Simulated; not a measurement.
# CrN (Pm-3m): a series of runs, part 2 of 2

### 4 Band structure, PBE+U, collinear spin, ferromagnetic start

input.yaml

```yaml
crystal:
  lattice:
    - [2.60647773, 0.0, 0.0]
    - [0.0, 2.60647773, 0.0]
    - [0.0, 0.0, 2.60647773]
  atoms:
    - { symbol: Cr, position: [0.0, 0.0, 0.0], spin: 3.0 }
    - { symbol: "N", position: [0.5, 0.5, 0.5] }
hamiltonian:
  xc: pbe
  pseudopotentials: { kind: paw }
  hubbard: { sites: [{ species: Cr, l: d, u_eff: 2.0 }] }
magnetization:
  spin_polarized: true
kpoints:
  mp_grid: { grid: [10, 10, 10] }
  band_path:
    path:
      - [[0.0, 0.0, 0.0], [0.0, 0.5, 0.0], [0.5, 0.5, 0.0], [0.0, 0.0, 0.0], [0.5, 0.5, 0.5], [0.0, 0.5, 0.0]]
      - [[0.5, 0.5, 0.0], [0.5, 0.5, 0.5]]
    npoints: 14
scf:
  occupations: { method: fermi_dirac, width: 0.05 }
  n_extra_bands: 6
output:
  forces: true
  stress: true
  eigenvalues: true
  fatbands: false
```

Potentials or basis: built-in PAW.

The run is started by

```sh
> dft run input.yaml --threads 2 --pin off --max-ram 5632MiB --backend cpu --events-out ev --progress --plain --runs-dir out
```

Standard output:

```text
Warning: RAYON_NUM_THREADS=2 ignored (pool sized by the plan → 2); use --threads N
Cr: projections on atomic orbitals take those of the free atom [Ne] 3s2 3p6 3d5 4s1, of charge +0.00 (hamiltonian.pseudopotentials.projection_atoms); the dataset's partial waves leave at most 7.0e-7 of an orbital's norm unspanned inside its sphere
N: projections on atomic orbitals take those of the free atom [He] 2s2 2p3, of charge +0.00 (hamiltonian.pseudopotentials.projection_atoms); the dataset's partial waves leave at most 9.3e-9 of an orbital's norm unspanned inside its sphere
scf.n_extra_bands = 6 over 10 filled bands (N_el = 19.0): the run solves 16 bands
Engine: dft, aarch64-unknown-linux-gnu
Pseudopotentials: kind: paw
Pseudopotential: Cr, paw, valence charge 14, recommended cutoff 420 eV (normal), Cr.paw
Pseudopotential: N, paw, valence charge 5, recommended cutoff 420 eV (normal), N.paw
Functional definition: PBE
  parameter kappa = 0.804
  parameter beta = 0.06672455060314922
  exchange = pbe_x(kappa = kappa, mu = beta*pi^2/3)
  correlation = pbe_c(beta = beta)
Crystal: 2 atoms, lattice volume = 17.708 Å³
Basis set: ecut = 420 eV, 341 PW (Γ), exchange–correlation on 36×36×36 points (8 copies of the dense FFT grid, shifted against one another)
Bands: 16, of which v1, the nominal top of the filled ones, is band 10 counted from 1 (9 counted from 0)
Symmetry: 48 space group operations
Space group: Pm-3m (ITA 221), of the structure as read, at distance tolerance 2.6e-5 Å
Magnetic group: BNS 221.92 (UNI 1594), of the structure as read, at distance tolerance 2.6e-5 Å
k-points: 56 of 1000
Non-local potential: Cr, projectors of the file, l = 0: 3, l = 1: 2, l = 2: 3, l = 3: 1
Non-local potential: N, projectors of the file, l = 0: 2, l = 1: 2, l = 2: 1
PAW form: soft (Blöchl's): semilocal exchange-correlation on the pseudo side does not see the compensation charge
PAW one-centre angular grid: Cr, 590 points (default); XC on 64 Gauss nodes
PAW one-centre angular grid: N, 110 points (default); XC on 64 Gauss nodes
[... 43 lines left out ...]
E sigma→0 (E₀):  -3759.098954 eV
Entropy (-TS):   -0.008099 eV (-4.049 meV/atom)
Fermi energy:    17.180327 eV
--- Per-component energies (eV) ---
  E_band       = -135.222292
  E_kinetic    = 472.532606
  E_local      = -1373.306806  (includes V_loc(G=0)·N_el)
  E_nonlocal   = 130.219643
  E_hartree    = 576.924236
  E_xc         = -199.240083
  E_vxc        = -253.856402  (∫ρ·V_xc dr)
  E_hubbard    = 1.272268  (on-site DFT+U / exact-exchange correction)
  E_vhub       = -2.166097  (the Hubbard potential's part of the band-sum identity)
  E_paw        = -1325.305237  (= ΣΔE_a)
  E_vpaw       = -262.496572  (= ΣTr[D̂ρ^β])
  E_aug_tail   = 0.000541  (compensation charges beyond the density's cutoff)
  E_ewald      = -2042.192072
  E_smearing   = -0.008099  (= −TS)
  E_closure    = 0.000000  (closes the sum)
  Σ components = -3759.103003   (vs F -3759.103003, Δ=0.00e0)
--- Forces (eV/Å), atoms counted from 1 ---
  atom   1  Cr    -0.00000000     0.00000000     0.00000000
  atom   2  N      0.00000000    -0.00000000    -0.00000000
  max |Σ_I F_I| component: 2.37e-30 eV/Å
--- Stress (GPa, compression-positive) ---
       15.832931       0.000000       0.000000
        0.000000      15.832931       0.000000
        0.000000       0.000000      15.832931
  P = ⅓ Tr σ = 15.8329 GPa (158.329 kbar)
--- Band table (eV; the first three rows and the last of 112) ---
  k-point 0 ↑: bands = ["-56.0329", "-27.1975", "-27.1975", "-27.1975", "0.1602", "12.1727", "12.1727", "16.4884", "16.4884", "16.4884", "16.5861", "16.5861", "16.5861", "22.4746", "32.7776", "32.7776"]
  k-point 1 ↑: bands = ["-56.0283", "-27.2382", "-27.1940", "-27.1940", "0.3272", "12.0876", "12.2277", "15.5916", "15.5916", "16.0676", "16.6004", "17.5271", "17.5271", "23.0075", "32.6477", "32.8038"]
  k-point 2 ↑: bands = ["-56.0178", "-27.3435", "-27.1847", "-27.1847", "0.8012", "11.4820", "12.3750", "14.7608", "14.7608", "15.7215", "16.6384", "18.4896", "18.4896", "24.0382", "32.2829", "32.4785"]
  k-point 55 ↓: bands = ["-52.4612", "-24.1276", "-24.1276", "-24.1276", "4.5597", "10.8095", "10.8095", "10.8095", "22.3959", "22.3959", "22.5952", "22.5952", "22.5952", "25.9402", "25.9402", "25.9402"]
Occupation matrices written to <dir>
```

occupation_matrices:

```text
# The occupation matrices of the corrected shells as a run of the program 0.0.0 ended. An entry of
# hamiltonian.hubbard.sites starts from them by `starting_ns: <path of this file>`, where that key's refused
# combinations let it.
# Free energy -3759.103003 eV.
# projection_atom_Cr: [Ne] 3s2 3p6 3d5 4s1
# projection_atom_N: [He] 2s2 2p3
[... 21 lines left out ...]
      - [-8.673617379884035e-19, 0.0, 0.0, 8.673617379884035e-19, 0.7377958778784217]
  site0_d_down:
    matrix:
      - [0.06829274591387315, 0.0, 0.0, -9.622294280808852e-19, -1.3010426069826053e-18]
      - [0.0, 0.17069149696963679, -6.505213034913027e-19, 0.0, 0.0]
      - [0.0, -6.505213034913027e-19, 0.1706914969696369, 0.0, 0.0]
      - [7.724940478959219e-19, 0.0, 0.0, 0.06829274591387313, 5.421010862427522e-20]
      - [0.0, 0.0, 0.0, -3.7947076036992655e-19, 0.1706914969696368]
```

It took 11 s on 2 threads of Arm Neoverse N1, shared host; peak memory 0.36 GiB.

What came out:

```
Free energy            : -3759.1030 eV
Pressure               : 15.8 GPa
Band gap on the k mesh : none (metal or under the smearing width)
Net moment             : 2.98 μB per cell
Absolute moment        : 3.92 μB per cell
Site moments           : Cr +2.99; N -0.46 μB
```

Levels at the corners of the path, in eV from the Fermi level:
Spin up:
```tsv
point	band 8	band 9	band 10	band 11	band 12	band 13	band 14	band 15
Γ	-0.69	-0.69	-0.69	-0.59	-0.59	-0.59	5.29	15.60
X	-3.63	-3.63	-0.44	0.05	2.99	2.99	9.02	12.04
M	-4.19	-1.70	-1.70	-0.64	-0.25	0.60	7.85	13.68
Γ	-0.69	-0.69	-0.69	-0.59	-0.59	-0.59	5.29	15.60
R	-7.41	-0.18	-0.18	3.04	3.04	3.04	7.03	7.03
X	-3.63	-3.63	-0.44	0.05	2.99	2.99	9.02	12.04
M	-4.19	-1.70	-1.70	-0.64	-0.25	0.60	7.85	13.68
R	-7.41	-0.18	-0.18	3.04	3.04	3.04	7.03	7.03
```
Spin down:
```tsv
point	band 4	band 5	band 6	band 7	band 8	band 9	band 10	band 11	band 12	band 13
Γ	-41.00	-17.31	-1.34	-1.34	-1.34	-0.19	-0.19	3.56	3.56	3.56
X	-40.96	-15.19	-7.84	-2.27	-2.27	0.68	3.76	4.41	4.91	4.91
M	-40.92	-14.38	-5.48	-5.48	-0.25	0.47	2.28	2.28	2.61	5.13
Γ	-41.00	-17.31	-1.34	-1.34	-1.34	-0.19	-0.19	3.56	3.56	3.56
R	-41.31	-12.62	-6.37	-6.37	-6.37	5.22	5.22	5.41	5.41	5.41
X	-40.96	-15.19	-7.84	-2.27	-2.27	0.68	3.76	4.41	4.91	4.91
M	-40.92	-14.38	-5.48	-5.48	-0.25	0.47	2.28	2.28	2.61	5.13
R	-41.31	-12.62	-6.37	-6.37	-6.37	5.22	5.22	5.41	5.41	5.41
```

Eigenvalues of the final occupation matrices:
```tsv
site	spin	trace	eigenvalues
site 1	1	4.06	0.74 0.74 0.74 0.92 0.92
site 1	2	0.65	0.07 0.07 0.17 0.17 0.17
```

Caveat: the magnetic or orbital state may not be the lowest; the pressure holds a Pulay correction of +0.5 GPa for the finite cutoff; a cell with one magnetic atom can't hold antiferromagnetic order, which such compounds often take. The state reached can hang on the start; a lower one may exist.

### 5 Band structure, PBE+U, collinear spin, ferromagnetic start

input.yaml, as its differences from that of step 4:

```diff
@@ -11,3 +11,3 @@
   pseudopotentials: { kind: paw }
-  hubbard: { sites: [{ species: Cr, l: d, u_eff: 2.0 }] }
+  hubbard: { sites: [{ species: Cr, l: d, u_eff: 3.0 }] }
 magnetization:
```

The run is started by

```sh
> dft run input.yaml --threads 2 --pin off --max-ram 5632MiB --backend cpu --events-out ev --progress --plain --runs-dir out
```

Wall time 5.1 s (2 threads of Arm Neoverse N1, shared host); peak memory 0.3 GiB.

It converged, with:

* Free energy: -3758.4937 eV
* Pressure: 20.3 GPa
* Band gap on the k mesh: none (metal or under the smearing width)
* Net moment: 3.00 μB per cell
* Absolute moment: 4.14 μB per cell
* Site moments: Cr +3.09; N -0.56 μB

Levels at the corners of the path, in eV from the Fermi level:
Spin up:
| point | band 8 | band 9 | band 10 | band 11 | band 12 | band 13 | band 14 | band 15 |
| --- | --- | --- | --- | --- | --- | --- | --- | --- |
| Γ | -0.62 | -0.62 | -0.62 | -0.40 | -0.40 | -0.40 | 5.54 | 15.82 |
| X | -3.57 | -3.57 | -0.47 | -0.02 | 3.20 | 3.20 | 9.25 | 12.30 |
| M | -4.43 | -1.73 | -1.73 | -0.57 | -0.49 | 0.90 | 8.05 | 13.92 |
| Γ | -0.62 | -0.62 | -0.62 | -0.40 | -0.40 | -0.40 | 5.54 | 15.82 |
| R | -7.33 | -0.42 | -0.42 | 3.21 | 3.21 | 3.21 | 7.23 | 7.23 |
| X | -3.57 | -3.57 | -0.47 | -0.02 | 3.20 | 3.20 | 9.25 | 12.30 |
| M | -4.43 | -1.73 | -1.73 | -0.57 | -0.49 | 0.90 | 8.05 | 13.92 |
| R | -7.33 | -0.42 | -0.42 | 3.21 | 3.21 | 3.21 | 7.23 | 7.23 |
Spin down:
| point | band 5 | band 6 | band 7 | band 8 | band 9 | band 10 | band 11 | band 12 |
| --- | --- | --- | --- | --- | --- | --- | --- | --- |
| Γ | -17.16 | -1.20 | -1.20 | -1.20 | 0.60 | 0.60 | 4.29 | 4.29 |
| X | -15.05 | -7.58 | -1.98 | -1.98 | 1.49 | 4.48 | 5.13 | 5.46 |
| M | -14.17 | -5.32 | -5.32 | -0.13 | 1.20 | 2.98 | 2.98 | 3.22 |
| Γ | -17.16 | -1.20 | -1.20 | -1.20 | 0.60 | 0.60 | 4.29 | 4.29 |
| R | -12.50 | -6.05 | -6.05 | -6.05 | 5.95 | 5.95 | 5.95 | 6.05 |
| X | -15.05 | -7.58 | -1.98 | -1.98 | 1.49 | 4.48 | 5.13 | 5.46 |
| M | -14.17 | -5.32 | -5.32 | -0.13 | 1.20 | 2.98 | 2.98 | 3.22 |
| R | -12.50 | -6.05 | -6.05 | -6.05 | 5.95 | 5.95 | 5.95 | 6.05 |

Eigenvalues of the final occupation matrices:
```tsv
site	spin	trace	eigenvalues
site 1	1	4.13	0.75 0.75 0.75 0.94 0.94
site 1	2	0.58	0.06 0.06 0.16 0.16 0.16
```

Caveat: the magnetic or orbital state may not be the lowest; the pressure holds a Pulay correction of +0.5 GPa for the finite cutoff; a cell with one magnetic atom can't hold antiferromagnetic order, which such compounds often take. The state reached can hang on the start; a lower one may exist.

### 6 Overview

```tsv
level	U	hubbard projectors	double counting	gap on the mesh (eV)	pressure (GPa)	moment (μB)
PBE	-	-	-	none	-27.1	1.08
PBE+U	Cr d U = 1 eV	ortho-atomic (the default)	fll (the default)	none	-25.2	1.15
PBE+U	Cr d U = 2 eV	ortho-atomic (the default)	fll (the default)	none	15.8	2.98
PBE+U	Cr d U = 3 eV	ortho-atomic (the default)	fll (the default)	none	20.3	3.00
```

Alike in all rows: task band structure; potentials or basis built-in PAW; spin collinear, ferromagnetic start; cell as given; k mesh 10 × 10 × 10; cutoff (eV) 420; smearing fermi-dirac 0.05 eV.

Every run on the cell as given and a fine mesh finds a metal. The pressure there spans -27.1 GPa (PBE) to 20.3 GPa (PBE+U); a positive pressure means that this level wants a larger cell, a negative one a smaller.

Caveats: a cell with one magnetic atom can't hold antiferromagnetic order, which such compounds often take; the magnetic or orbital state may not be the lowest (some runs).

Total energies depend on the potentials used, so only differences within one code and one set of settings carry meaning.
